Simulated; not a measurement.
An input:

```yaml
crystal:
  lattice:
    - [3.6637110681, 0.0, 0.0]
    - [-1.831855534, 3.1728668571, 0.0]
    - [0.0, 0.0, 5.8875759011]
  atoms:
    - { symbol: Ho, position: [0.3333333333, 0.6666666667, 0.25], spin: 4.21 }
    - { symbol: Ho, position: [0.6666666667, 0.3333333333, 0.75], spin: 4.21 }
hamiltonian:
  xc: r2scan
  pseudopotentials:
    kind: paw
    paw:
      Ho: "pseudopotentials/Ho.paw"
basis:
  ecutwfc: 500
  fft_grid_basis: typed
kpoints:
  mp_grid: { grid: [13, 13, 7], shift: [0, 0, 0] }
magnetization:
  spin_polarized: true
scf:
  occupations: { method: fermi_dirac, width: 0.05 }
output:
  stress: true
```

and its output:

```
Warning: where an SCF of this run starts from atoms to list the orders of its open shells, Ho (sites 0, 1, from 0) starts with 3.52 μB on its 4f shell and 0.52 μB on its 5d shell, in the place of the 4.21 μB that the deck gives it: its open shells can hold no more by Hund's first rule. To start from spheres of the given moment, type scf.initial_density.shell_occupations: []
Engine: dft, x86_64-unknown-linux-gnu
Pseudopotentials: kind: paw
Pseudopotential: Ho, paw, valence charge 21, recommended cutoff 500 eV (meta_gga) 
Functional definition: r2SCAN
  parameter k0 = 0.174
  parameter k1 = 0.065
  parameter a1 = 4.9479
  exchange = r2scan_x(k0 = k0, k1 = k1, a1 = a1)
  correlation = r2scan_c
Crystal: 2 atoms, lattice volume = 68.440 Å³
Basis set: ecut = 500 eV, 1761 PW (Γ), exchange–correlation on 108×108×180 points (64 copies of the dense FFT grid, shifted against one another)
Bands: 31, of which v1, the nominal top of the filled ones, is band 21 counted from 1 (20 counted from 0)
Symmetry: 24 space group operations
Space group: P63/mmc (ITA 194), of the structure as read, at distance tolerance 4.1e-5 Å
Magnetic group: BNS 194.263 (UNI 1493), of the structure as read, at distance tolerance 4.1e-5 Å
k-points: 84 of 1183
Non-local potential: Ho, projectors of the file, l = 0: 3, l = 1: 2, l = 2: 2, l = 3: 3
PAW form: soft (Blöchl's): semilocal exchange-correlation on the pseudo side does not see the compensation charge
PAW frozen core: Ho, regenerated for the run's functional (the file was generated under x = pbe(κ = 0.804, μ = 0.2195149727645171), c = pbe(β = 0.06672455060314922))
PAW one-centre angular grid: Ho, 2702 points (default); XC on 160 Gauss nodes
Initial density: superposition of atomic densities (chi_scale 0.1, normalization cell)
Starting moments: Σ|m| = 8.42 μB on 2 of 2 sites
Initial wavefunctions: pseudopotential atomic-orbital guess
Functional: x = r2scan, c = r2scan; τ floored in thin density (d = 2e-4 eV/Å³)
iter 1 solved again at ethr=6.82e-4 eV; its pass at ethr=3.10e-3 eV (dr2=2.86e-1 eV) is discarded
SCF iter   1: F=—  HF=-22659.176998 eV  |F-HF|=—  |Δ(HF+E_count)|=         —  Δρ=2.74e-2 (↑9.32e-3 ↓2.74e-2)  dr2=2.74e-1  dr2_τ=9.56e-3  dr2_m=1.64e-1  M=7.776 μB ∫|m|=7.776 μB  β_m=1.00  ethr=6.82e-4  ⟨swp⟩=3.0  Hψ=30237  notcnv=0
Mixer restart at iter 1: flushing history
spin=Collinear: Kerker preconditioning applied to the charge; magnetization (m = ρ↑ − ρ↓) channel mixes plain (no charge-response kernel on spin).
...
iter 1 solved again at ethr=3.63e-12 eV; its pass at ethr=2.38e-6 eV (dr2=1.53e-9 eV) is discarded
SCF iter   1: F=—  HF=-22663.854641 eV  |F-HF|=—  |Δ(HF+E_count)|=         —  Δρ=1.72e-6 (↑1.84e-7 ↓1.72e-6)  dr2=1.52e-9  dr2_τ=9.76e-13  dr2_m=4.91e-10  M=9.116 μB ∫|m|=9.162 μB  ethr=3.63e-12  ⟨swp⟩=1.0  Hψ=67426  notcnv=0
spin=Collinear: Kerker preconditioning applied to the charge; magnetization (m = ρ↑ − ρ↓) channel mixes plain (no charge-response kernel on spin).
SCF iter   2: F=—  HF=-22663.888330 eV  |F-HF|=—  |Δ(HF+E_count)|=   3.37e-2  Δρ=1.63e-3 (↑1.63e-3 ↓9.18e-4)  dr2=3.41e-3  dr2_τ=7.34e-5  dr2_m=1.03e-4  M=9.075 μB ∫|m|=9.123 μB  ethr=2.38e-6  ⟨swp⟩=2.0  Hψ=74602  notcnv=0
SCF iter   3: F=—  HF=-22663.890809 eV  |F-HF|=—  |Δ(HF+E_count)|=   2.48e-3  Δρ=1.13e-3 (↑2.20e-4 ↓1.13e-3)  dr2=8.92e-4  dr2_τ=5.14e-6  dr2_m=2.04e-4  M=8.999 μB ∫|m|=9.051 μB  ethr=2.38e-6  ⟨swp⟩=2.0  Hψ=40714  notcnv=0
SCF iter   4: F=—  HF=-22663.890807 eV  |F-HF|=—  |Δ(HF+E_count)|=   2.59e-6  Δρ=5.69e-4 (↑7.34e-5 ↓5.69e-4)  dr2=1.78e-4  dr2_τ=1.63e-7  dr2_m=4.91e-5  M=8.993 μB ∫|m|=9.045 μB  ethr=2.38e-6  ⟨swp⟩=1.6  Hψ=27370  notcnv=0
SCF iter   5: F=—  HF=-22663.890808 eV  |F-HF|=—  |Δ(HF+E_count)|=   1.20e-6  Δρ=7.99e-5 (↑2.00e-5 ↓7.99e-5)  dr2=5.40e-6  dr2_τ=1.27e-8  dr2_m=6.77e-7  M=8.985 μB ∫|m|=9.038 μB  ethr=1.02e-6  ⟨swp⟩=1.1  Hψ=28560  notcnv=0
SCF iter   6: F=—  HF=-22663.893390 eV  |F-HF|=—  |Δ(HF+E_count)|=   2.58e-3  Δρ=2.92e-4 (↑1.63e-4 ↓2.92e-4)  dr2=6.62e-5  dr2_τ=2.34e-6  dr2_m=1.73e-5  M=8.998 μB ∫|m|=9.054 μB  ethr=2.59e-8  ⟨swp⟩=2.0  Hψ=62925  notcnv=0
SCF iter   7: F=—  HF=-22663.896776 eV  |F-HF|=—  |Δ(HF+E_count)|=   3.39e-3  Δρ=2.30e-4 (↑1.37e-4 ↓2.30e-4)  dr2=8.64e-6  dr2_τ=7.27e-7  dr2_m=1.67e-5  M=9.000 μB ∫|m|=9.060 μB  ethr=2.74e-7  ⟨swp⟩=1.5  Hψ=48270  notcnv=0
SCF iter   8: F=—  HF=-22663.897488 eV  |F-HF|=—  |Δ(HF+E_count)|=   7.12e-4  Δρ=4.73e-5 (↑3.58e-5 ↓4.73e-5)  dr2=1.06e-6  dr2_τ=1.43e-7  dr2_m=7.16e-7  M=9.002 μB ∫|m|=9.062 μB  ethr=1.16e-7  ⟨swp⟩=1.9  Hψ=48965  notcnv=0
SCF iter   9: F=—  HF=-22663.897725 eV  |F-HF|=—  |Δ(HF+E_count)|=   2.38e-4  Δρ=3.52e-5 (↑2.32e-5 ↓3.52e-5)  dr2=3.43e-7  dr2_τ=5.62e-8  dr2_m=3.79e-7  M=9.003 μB ∫|m|=9.064 μB  ethr=1.39e-8  ⟨swp⟩=1.7  Hψ=46106  notcnv=0
SCF iter  10: F=—  HF=-22663.897767 eV  |F-HF|=—  |Δ(HF+E_count)|=   4.22e-5  Δρ=1.34e-5 (↑8.91e-6 ↓1.34e-5)  dr2=1.52e-7  dr2_τ=3.22e-9  dr2_m=2.66e-8  M=9.002 μB ∫|m|=9.064 μB  ethr=3.25e-9  ⟨swp⟩=1.6  Hψ=46446  notcnv=0
SCF iter  11: F=-22663.897774 eV  HF=-22663.897774 eV  |F-HF|=8.68e-9  |Δ(HF+E_count)|=   6.04e-6  Δρ=6.29e-6 (↑4.65e-6 ↓6.29e-6)  dr2=2.12e-8  dr2_τ=1.41e-9  dr2_m=1.07e-8  M=9.002 μB ∫|m|=9.064 μB  ethr=2.38e-10  ⟨swp⟩=2.2  Hψ=46102  notcnv=0
SCF iter  12: F=-22663.897774 eV  HF=-22663.897774 eV  |F-HF|=8.67e-9  |Δ(HF+E_count)|=  2.91e-11  Δρ=6.30e-6 (↑4.65e-6 ↓6.30e-6)  dr2=2.13e-8  dr2_τ=1.41e-9  dr2_m=1.07e-8  M=9.002 μB ∫|m|=9.064 μB  ethr=5.06e-11  ⟨swp⟩=1.7  Hψ=50394  notcnv=0
SCF 2 converged in 12 iterations: F = -22663.897774 eV  dr2 = 2.13e-8
iter 1 solved again at ethr=5.08e-11 eV; its pass at ethr=3.10e-3 eV (dr2=2.14e-8 eV) is discarded
SCF iter   1: F=-22663.897774 eV  HF=-22663.897774 eV  |F-HF|=8.61e-9  |Δ(HF+E_count)|=         —  Δρ=6.30e-6 (↑4.65e-6 ↓6.30e-6)  dr2=2.14e-8  dr2_τ=1.42e-9  dr2_m=1.07e-8  M=9.002 μB ∫|m|=9.064 μB  β_m=1.20  ethr=5.08e-11  ⟨swp⟩=2.1  Hψ=57152  notcnv=0
spin=Collinear: Kerker preconditioning applied to the charge; magnetization (m = ρ↑ − ρ↓) channel mixes plain (no charge-response kernel on spin).
SCF iter   2: F=-22663.897774 eV  HF=-22663.897774 eV  |F-HF|=3.91e-8  |Δ(HF+E_count)|=   3.40e-8  Δρ=9.02e-6 (↑2.59e-6 ↓9.02e-6)  dr2=4.03e-8  dr2_τ=1.26e-10  dr2_m=1.71e-8  M=9.003 μB ∫|m|=9.064 μB  ethr=5.08e-11  ⟨swp⟩=6.7  Hψ=50155  notcnv=0
SCF 3 converged in 2 iterations: F = -22663.897774 eV  dr2 = 4.03e-8
Symmetry: 2 space group operations
k-points: 322 of 1183 (time reversal used)
iter 1 solved again at ethr=9.58e-11 eV; its pass at ethr=2.38e-6 eV (dr2=4.03e-8 eV) is discarded
SCF iter   1: F=-22663.897774 eV  HF=-22663.897774 eV  |F-HF|=3.91e-8  |Δ(HF+E_count)|=         —  Δρ=9.02e-6 (↑2.59e-6 ↓9.02e-6)  dr2=4.03e-8  dr2_τ=1.26e-10  dr2_m=1.71e-8  M=9.003 μB ∫|m|=9.064 μB  ethr=9.58e-11  ⟨swp⟩=1.0  Hψ=108895  notcnv=0
spin=Collinear: Kerker preconditioning applied to the charge; magnetization (m = ρ↑ − ρ↓) channel mixes plain (no charge-response kernel on spin).
```

The calculation hadn't finished when its time ran out.

With an open f shell the SCF can settle in more than one state.

Run time: the r2SCAN equation of state behind this (2 atoms in its input) was stopped at its time limit after 9.5 min of wall time on 4 threads (processor not recorded). The program was a development build.
